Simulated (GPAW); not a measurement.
CoS2, 3 atoms in the cell. The structure is cubic, space group Fm-3m (No. 225). Conventional cell: a = 5.704 Å, b = 5.704 Å, c = 5.704 Å, α = 90.00°, β = 90.00°, γ = 90.00°. Around Co (site symmetry m-3m) lie 8 S at 2.47 Å. Around S (site symmetry -43m) lie 4 Co at 2.47 Å. Measurements of this composition are mostly on another form, of space group No. 205.

| Property | Result |
| --- | --- |
| Program | GPAW 26.7.0 |
| Task | single point |
| Functional | PBEsol |
| Potentials or basis | PAW data sets generated in the run's folder for this functional |
| Cutoff | 600 eV |
| Basis | pw |
| k mesh | 6 × 6 × 6 |
| Occupations | gaussian, width 0.05 eV |
| Spin | collinear spin, ferromagnetic start |
| Starting moments | [4.0, 0.0, 0.0] μB |
| Fixed moment | 4 μB |
| Hubbard terms | Co d U = 6 eV |
| Maxiter | 150 |

Potentials or basis: PAW data sets generated in the run's folder for this functional, pw.

Run with:

```bash
$ gpaw-setup -f PBEsol Co S
$ OMP_NUM_THREADS=1 python run.py
```

Hardware: 1 thread of Arm Neoverse V1, on a shared host.

**Question.** Estimate the wall time of this run.

**Answer.** Run time: 51 s on 1 thread of Arm Neoverse V1, on a shared host, peak memory 0.17 GiB. Counts: scf iterations 18, plane waves 1572, bands 22, k points 16.
